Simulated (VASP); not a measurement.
# MgSe3 (P6/mmm) in VASP: reference runs

How does MgSe3 come out in PBE? The cell is run as given and disturbed, and energy against volume gives the equilibrium volume and stiffness.

Program: VASP 6.6.1. These are calculated values, not measurements. Logs are shortened: lines on timing, memory, paths and dates and some standing lists are left out, and cuts for length are marked.

**1. Starting point**

It takes space group P6/mmm (No. 191, hexagonal). Conventional cell: a = 5.494 Å, b = 5.494 Å, c = 3.585 Å, α = 90.00°, β = 90.00°, γ = 120.00°. Mg (site symmetry 6/mmm) is surrounded by 12 Se at 3.28 Å and 2 Mg at 3.59 Å. Se (site symmetry mmm) is surrounded by 4 Se at 2.75 Å.

The cell was built by a generator and needn't be a form met in nature.

**2. Single point, PBE**

The input, INCAR:

```
SYSTEM = MgSe3
ALGO = Normal
EDIFF = 1E-7
ENCUT = 520
GGA = PE
ISIF = 2
ISMEAR = -1
LASPH = .TRUE.
LCHARG = .FALSE.
LREAL = .FALSE.
LWAVE = .FALSE.
NBANDS = 18
NELM = 100
PREC = Accurate
SIGMA = 0.05
```

The input, KPOINTS:

```
k-points
0
G
  6 6 8
  0 0 0
```

The input, POSCAR:

```
MgSe3
1.0
    5.4937900000      0.0000000000      0.0000000000
   -2.7469000000      4.7577600000      0.0000000000
    0.0000000000      0.0000000000      3.5852900000
Mg Se
1 3
Direct
    0.0000000000      0.0000000000      0.0000000000
    0.5000000000      0.0000000000      0.5000000000
    0.0000000000      0.5000000000      0.5000000000
    0.5000000000      0.5000000000      0.5000000000
```

Potentials or basis: VASP PAW PBE potentials, release 64 (Mg, Se).

Launch:

```bash
$ cat potpaw_PBE.64/Mg/POTCAR potpaw_PBE.64/Se/POTCAR > POTCAR
$ mpirun -np 1 vasp_std > vasp.out
```

OUTCAR:

```text
SYSTEM = MgSe3
   EDIFF = 1E-7
   ENCUT = 520
   GGA = PE
   ISIF = 2
   ISMEAR = -1
   LASPH = .TRUE.
   LREAL = .FALSE.
   NELM = 100
   PREC = Accurate

 ion  position               nearest neighbor table
   1  0.000  0.000  0.000-
   2  0.500  0.000  0.500-   3 2.75   3 2.75   4 2.75   4 2.75
   3  0.000  0.500  0.500-   2 2.75   2 2.75   4 2.75   4 2.75
   4  0.500  0.500  0.500-   3 2.75   3 2.75   2 2.75   2 2.75

  LATTYP: Found a hexagonal cell.
 ALAT       =     5.4937900000
 C/A-ratio  =     0.6526077626

  Lattice vectors:

 A1 = (   5.4937900000,   0.0000000000,   0.0000000000)
 A2 = (  -2.7469000000,   4.7577600000,   0.0000000000)
 A3 = (   0.0000000000,   0.0000000000,   3.5852900000)

Analysis of symmetry for initial positions (statically):
=====================================================================
 Subroutine PRICEL returns:
 Original cell was already a primitive cell.

 Routine SETGRP: Setting up the symmetry group for a
 hexagonal supercell.

 Subroutine GETGRP returns: Found 24 space group operations
 (whereof 24 operations were pure point group operations)
 out of a pool of 24 trial point group operations.

The static configuration has the point symmetry D_6h.

Analysis of symmetry for dynamics (positions and initial velocities):
=====================================================================
 Subroutine PRICEL returns:
 Original cell was already a primitive cell.

 Routine SETGRP: Setting up the symmetry group for a
 hexagonal supercell.

 Subroutine GETGRP returns: Found 24 space group operations
 (whereof 24 operations were pure point group operations)
 out of a pool of 24 trial point group operations.

The dynamic configuration has the point symmetry D_6h.

 Subroutine INISYM returns: Found 24 space group operations
 (whereof 24 operations are pure point group operations),
 and found     1 'primitive' translations

----------------------------------------------------------------------------------------

                                     Primitive cell

  volume of cell :      93.7128

  direct lattice vectors                    reciprocal lattice vectors
     5.493790000  0.000000000  0.000000000     0.182023703  0.105091663  0.000000000
    -2.746900000  4.757760000  0.000000000     0.000000000  0.210182943  0.000000000
     0.000000000  0.000000000  3.585290000     0.000000000  0.000000000  0.278917466

  length of vectors
     5.493790000  5.493791025  3.585290000     0.210182982  0.210182943  0.278917466

  position of ions in fractional coordinates (direct lattice)
     0.000000000  0.000000000  0.000000000
     0.500000000  0.000000000  0.500000000
     0.000000000  0.500000000  0.500000000
     0.500000000  0.500000000  0.500000000

  ion indices of the primitive-cell ions
   primitive index   ion index
                 1           1
                 2           2
                 3           3
                 4           4

----------------------------------------------------------------------------------------

 KPOINTS: k-points

Automatic generation of k-mesh.
 Grid dimensions read from file:
 generate k-points for:    6    6    8

 Generating k-lattice:

  Cartesian coordinates                     Fractional coordinates (reciprocal lattice)
     0.030337284  0.017515277  0.000000000     0.166666667  0.000000000  0.000000000
     0.000000000  0.035030491  0.000000000     0.000000000  0.166666667  0.000000000
     0.000000000  0.000000000  0.034864683     0.000000000  0.000000000  0.125000000

  Length of vectors
     0.035030497  0.035030491  0.034864683

  Shift w.r.t. Gamma in fractional coordinates (k-lattice)
     0.000000000  0.000000000  0.000000000

 Subroutine IBZKPT returns following result:
 ===========================================

 Found     35 irreducible k-points:

 Following reciprocal coordinates:
            Coordinates               Weight
  0.000000  0.000000  0.000000      1.000000
  0.166667  0.000000  0.000000      6.000000
  0.333333 -0.000000  0.000000      6.000000
  0.500000  0.000000  0.000000      3.000000
  0.166667  0.166667  0.000000      6.000000
  0.333333  0.166667  0.000000     12.000000
[... 16 lines left out ...]
  0.166667  0.000000  0.375000     12.000000
  0.333333 -0.000000  0.375000     12.000000
 [... further k-points ...]
   k-points           NKPTS =     35   k-points in BZ     NKDIM =     35   number of bands    NBANDS=     18
   number of dos      NEDOS =    301   number of ions     NIONS =      4
   total plane-waves  NPLWV =  49392
   dimension x,y,z NGX =    42 NGY =   42 NGZ =   28
   dimension x,y,z NGXF=    84 NGYF=   84 NGZF=   56
   ions per type =               1   3
   NGX,Y,Z   is equivalent  to a cutoff of  12.71, 12.71, 12.98 a.u.
   NGXF,Y,Z  is equivalent  to a cutoff of  25.42, 25.42, 25.97 a.u.
 SYSTEM =  MgSe3
   PREC   = accura    normal or accurate (medium, high low for compatibility)
   ISTART =      0    job   : 0-new  1-cont  2-samecut
   ICHARG =      2    charge: 1-file 2-atom 10-const
   ISPIN  =      1    spin polarized calculation?
   LNONCOLLINEAR =      F non collinear calculations
   LSORBIT =      F    spin-orbit coupling
   LASPH  =      T    aspherical Exc in radial PAW
   ENCUT  =  520.0 eV  38.22 Ry    6.18 a.u.  10.21 10.21  6.67*2*pi/ulx,y,z
   NELM   =    100;   NELMIN=  2; NELMDL= -5     # of ELM steps
   EDIFF  = 0.1E-06   stopping-criterion for ELM
   LREAL  =      F    real-space projection
   EDIFFG = 0.1E-05   stopping-criterion for IOM
   NSW    =      0    number of steps for IOM
   IBRION =     -1    ionic relax: 0-MD 1-quasi-New 2-CG
   NFREE  =      0    steps in history (QN), initial steepest desc. (CG)
   ISIF   =      2    stress and relaxation
   ISYM   =      2    0-nonsym 1-usesym 2-fastsym
   POTIM  = 0.5000    time-step for ionic-motion
   TEBEG  =    0.0;   TEEND  =   0.0 temperature during run
   PSTRESS=    0.0 pullay stress
   NELECT =      20.0000    total number of electrons
   NUPDOWN=      -1.0000    fix difference up-down
   EMIN   =  10.00;   EMAX   =-10.00  energy-range for DOS
   EFERMI =   0.00;   METHOD = LEGACY
   ISMEAR =    -1;   SIGMA  =   0.05  broadening in eV -4-tet -1-fermi 0-gaus
   EFERMI_NEDOS =   21; number of points for ismear=-14 and -15
   IALGO  =     38    algorithm
   IMIX   =      4    mixing-type and parameters
     AMIX     =   0.40;   BMIX     =  1.00
     AMIX_MAG =   1.60;   BMIX_MAG =  1.00
  volume/ion in A,a.u.               =      23.43       158.10
  Fermi-wavevector in a.u.,A,eV,Ry     =   0.978330  1.848775 13.022529  0.957129
  Thomas-Fermi vector in A             =   2.109097
   LORBIT       =      0    0 simple, 1 ext, 2 COOP (PROOUT), +10 PAW based schemes
   GGA     = PE    functional components
   LHFCALC =     F    Hartree Fock is set to
   AEXX    =    0.0000 exact exchange contribution
   IVDW    =     0    specifies the selected vdW correction
   LEPSILON=     F    determine dielectric tensor
   LRPA    =     F    only Hartree local field effects (RPA)
 non-spin polarized calculation
  energy-cutoff  :      520.00
  volume of cell :       93.71
 maximum number of plane-waves:      2552
 NGX is ok and might be reduce to    42
   NGX = 21   NGY = 21   NGZ = 13

 number of electron      19.9999999 magnetization

 Free energy of the ion-electron system (eV)
  ---------------------------------------------------
  ext. energy  EPLUGINS =         0.00000000
  ---------------------------------------------------
  free energy    TOTEN  =       -11.76811146 eV

  energy without entropy =      -11.73143352  energy(sigma->0) =      -11.74977249

 E-fermi :   3.8962     XC(G=0):  -9.3656

 val. band max:        3.8952475827   @ k =   0.3333  -0.0000   0.1250
 cond. band min:       3.9208868776   @ k =   0.3333  -0.0000   0.5000
 fundamental gap:      0.0256392948
 Fermi energy:         3.8961762223

 k-point     1 :       0.0000    0.0000    0.0000
  band No.  band energies     occupation
      1     -11.4987      2.00000
      2      -7.8869      2.00000
      3      -7.8869      2.00000
      4      -3.1738      2.00000
      5      -1.3566      2.00000
      6      -1.3566      2.00000
[... 10 lines left out ...]
     17      11.9436      0.00000
     18      11.9436      0.00000

 k-point     2 :       0.1667    0.0000    0.0000
  band No.  band energies     occupation
      1     -11.3641      2.00000
      2      -8.3212      2.00000
      3      -7.9331      2.00000
      4      -2.6518      2.00000
      5      -1.4396      2.00000
      6      -1.0035      2.00000
[... 10 lines left out ...]
     17      11.6277      0.00000
     18      12.0803      0.00000

 k-point     3 :       0.3333   -0.0000    0.0000
  band No.  band energies     occupation
      1     -10.9884      2.00000
      2      -9.1629      2.00000
      3      -8.0208      2.00000
      4      -2.3248      2.00000
      5      -0.5668      2.00000
      6      -0.0167      2.00000
[... 10 lines left out ...]
     17      11.0042      0.00000
     18      11.3349      0.00000

 k-point     4 :       0.5000    0.0000    0.0000
  band No.  band energies     occupation
      1     -10.6390      2.00000
      2      -9.7043      2.00000
      3      -8.0625      2.00000
      4      -2.3948      2.00000
      5       0.8905      2.00000
      6       1.1913      2.00000
[... 10 lines left out ...]
     17      10.0346      0.00000
     18      10.7995      0.00000

 k-point     5 :       0.1667    0.1667    0.0000
  band No.  band energies     occupation
      1     -11.1050      2.00000
      2      -8.9216      2.00000
      3      -8.0302      2.00000
      4      -1.9439      2.00000
      5      -1.5711      2.00000
      6      -0.0702      2.00000
[... 10 lines left out ...]
     17      11.1951      0.00000
     18      12.3166      0.00000

 k-point     6 :       0.3333    0.1667    0.0000
  band No.  band energies     occupation
      1     -10.6580      2.00000
      2      -9.6448      2.00000
      3      -8.1354      2.00000
      4      -1.8853      2.00000
      5      -0.5227      2.00000
      6       1.4164      2.00000
[... 10 lines left out ...]
     17      10.9372      0.00000
     18      10.9892      0.00000

 k-point     7 :       0.3333    0.3333    0.0000
  band No.  band energies     occupation
      1     -10.1767      2.00000
      2     -10.1767      2.00000
      3      -8.2276      2.00000
      4      -1.1140      2.00000
      5      -0.2445      2.00000
      6      -0.2445      2.00000
[... 10 lines left out ...]
     17      10.8550      0.00000
     18      10.8550      0.00000

 k-point     8 :       0.0000    0.0000    0.1250
  band No.  band energies     occupation
      1     -11.4349      2.00000
      2      -7.8299      2.00000
      3      -7.8299      2.00000
      4      -3.1163      2.00000
      5      -1.2707      2.00000
      6      -1.2707      2.00000
[... 10 lines left out ...]
     17      11.0157      0.00000
     18      11.6001      0.00000
[... 229 lines left out ...]
     17      10.5743      0.00000
     18      12.2258      0.00000

 k-point    20 :       0.3333    0.1667    0.2500
  band No.  band energies     occupation
      1     -10.4412      2.00000
      2      -9.4314      2.00000
      3      -7.9205      2.00000
      4      -1.5444      2.00000
      5      -0.2410      2.00000
      6       0.4228      2.00000
[... 10 lines left out ...]
     17      11.1879      0.00000
     18      12.1145      0.00000

 k-point    21 :       0.3333    0.3333    0.2500
  band No.  band energies     occupation
      1      -9.9634      2.00000
      2      -9.9634      2.00000
      3      -8.0047      2.00000
      4      -0.6870      2.00000
      5      -0.0104      2.00000
      6      -0.0104      2.00000
[... 10 lines left out ...]
     17      11.1324      0.00000
     18      11.1324      0.00000

 k-point    22 :       0.0000    0.0000    0.3750
  band No.  band energies     occupation
      1     -11.0955      2.00000
      2      -7.5301      2.00000
      3      -7.5301      2.00000
      4      -2.8155      2.00000
      5      -1.5782      2.00000
      6      -0.7912      2.00000
[... 10 lines left out ...]
     17       8.1605      0.00000
     18      13.7188      0.00000

 k-point    23 :       0.1667    0.0000    0.3750
  band No.  band energies     occupation
      1     -10.9636      2.00000
      2      -7.9578      2.00000
      3      -7.5733      2.00000
      4      -2.2846      2.00000
      5      -1.4329      2.00000
      6      -0.7855      2.00000
[... 10 lines left out ...]
     17       8.8258      0.00000
     18      13.6807      0.00000

 k-point    24 :       0.3333   -0.0000    0.3750
  band No.  band energies     occupation
      1     -10.5961      2.00000
      2      -8.7860      2.00000
      3      -7.6555      2.00000
      4      -1.7616      2.00000
      5      -0.9746      2.00000
      6      -0.0133      2.00000
[... 10 lines left out ...]
     17      10.3883      0.00000
     18      11.9083      0.00000

 [... further k-points ...]

------------------------ aborting loop because EDIFF is reached ----------------------------------------

  FORCE on cell =-STRESS in cart. coord.  units (eV):
  Direction    XX          YY          ZZ          XY          YZ          ZX
  --------------------------------------------------------------------------------------
  -------------------------------------------------------------------------------------
  Total        0.3655198      0.3655196     -0.0025671     -0.0000004      0.0000000     -0.0000000
  in kB        6.2491742      6.2491698     -0.0438897     -0.0000066      0.0000000     -0.0000000
  external PRESSURE =       4.1514848 kB  Pullay stress =       0.0000000 kB

 VOLUME and BASIS-vectors are now :
 -----------------------------------------------------------------------------
  energy-cutoff  :      520.00
  volume of cell :       93.71
      direct lattice vectors                 reciprocal lattice vectors
     5.493790000  0.000000000  0.000000000     0.182023703  0.105091663  0.000000000
    -2.746900000  4.757760000  0.000000000     0.000000000  0.210182943  0.000000000
     0.000000000  0.000000000  3.585290000     0.000000000  0.000000000  0.278917466

 POSITION                                       TOTAL-FORCE (eV/Angst)
 -----------------------------------------------------------------------------------
      0.00000      0.00000      0.00000        -0.000000      0.000000      0.000000
      2.74689      0.00000      1.79265         0.000000      0.000000      0.000000
     -1.37345      2.37888      1.79265         0.000000      0.000000      0.000000
      1.37344      2.37888      1.79265        -0.000000      0.000000      0.000000
 -----------------------------------------------------------------------------------
    total drift:                                0.000000     -0.000000     -0.000000

  FREE ENERGIE OF THE ION-ELECTRON SYSTEM (eV)
  ---------------------------------------------------
  free  energy   TOTEN  =       -11.7681114644 eV

  energy  without entropy=      -11.7314335176  energy(sigma->0) =      -11.74977249
```

It took 25 s on 1 thread of Intel Xeon 6975P-C (Granite Rapids), shared host; peak memory 0.24 GiB.

Results:

```
Free energy            : -11.7681 eV
Pressure               : 0.4 GPa
Band gap on the k mesh : none (metal or under the smearing width)
```

(Continued in part 2 of 3.)
